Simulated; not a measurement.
ZrSiS (PbFCl-type structure)

The computed numbers are results of HSE06, scalar-relativistic (no spin polarisation) in a plane-wave PAW code at 420 eV, 6×6×4 k-mesh, Gaussian smearing of 0.05 eV. The datasets are the program's generated set soft_2.

```
Zr Si S
1.0
     3.54575    0.00000    0.00000
     0.00000    3.54575    0.00000
     0.00000    0.00000    8.04963
Zr Si S
2 2 2
Direct
  0.50000 0.00000 0.27032
  0.00000 0.50000 0.72968
  0.00000 0.00000 0.00000
  0.50000 0.50000 0.00000
  0.50000 0.00000 0.62207
  0.00000 0.50000 0.37793
```

The start was a prototype's sites filled with these elements; the Crystallography Open Database holds the compound in this structure.

The volume is at zero pressure for this level.

The cell has space group P4/nmm (read at 0.01 Å). In it the stress is -0.26, -0.26, -0.27, 0.00, 0.00, 0.00 GPa and the largest force component 0.002 eV/Å. Each change below starts from this cell, without further relaxation. Stress is in GPa, positive in compression, in the order xx, yy, zz, yz, xz, xy; energies are counted from the cell above and are free energies with the smearing's entropy, which match forces and stress in a metal.

Problem. What happens when atom 6 (S) is moved by 0.20 Å along z?

Solution. The energy changes by 188.6 meV per cell, and the force on it along the shift is -1.997 eV/Å (−F/u = 9.99 eV/Å²). Stress: -0.70, -0.70, 0.55, 0.00, 0.00, 0.00.
| atom | Fx (eV/Å) | Fy | Fz |
| --- | --- | --- | --- |
| Zr1 | 0.000 | 0.000 | 0.930 |
| Zr2 | 0.000 | 0.000 | 0.501 |
| Si3 | 0.000 | 0.000 | 0.157 |
| Si4 | 0.000 | 0.000 | 0.157 |
| S5 | 0.000 | 0.000 | 0.252 |
| S6 | 0.000 | 0.000 | -1.997 |
In a harmonic crystal the energy would rise by −½F·u = ½ × 9.99 × 0.20² eV = 199.7 meV, close to the run's value; the rest is anharmonic or numerical.

Problem. What stress follows from an engineering strain of 2 % in xx, atoms carried along?

Solution. -5.53, -1.67, -1.66, 0.00, 0.00, 0.00 GPa; the energy changes by 37.2 meV per cell.
```tsv
atom	Fx (eV/Å)	Fy	Fz
Zr1	0.000	0.000	0.056
Zr2	0.000	0.000	-0.056
Si3	0.000	0.000	0.025
Si4	0.000	0.000	-0.025
S5	0.000	0.000	0.051
S6	0.000	0.000	-0.051
```
The change of the stress over the strain gives a clamped-atom stiffness of about 264 GPa for this component, a secant value that lies under the elastic constant in tension and over it in compression, by several per cent for each per cent of strain.

Pressures of hybrids are less tightly converged. For a metal under a hybrid functional this mesh is coarse.

Cost: 3 timed runs behind this (HSE06 single point; inputs of 6 atoms) took 44 s to 5.2 min of wall time each, on 8 threads of Intel Xeon Platinum 8488C (Sapphire Rapids). Launch command: `dft run input.yaml --threads 8 --pin off --max-ram 14336MiB --backend cpu --events-out ev --progress --plain --runs-dir out`. The hosts were shared, so the times are rough. The program was a development build.
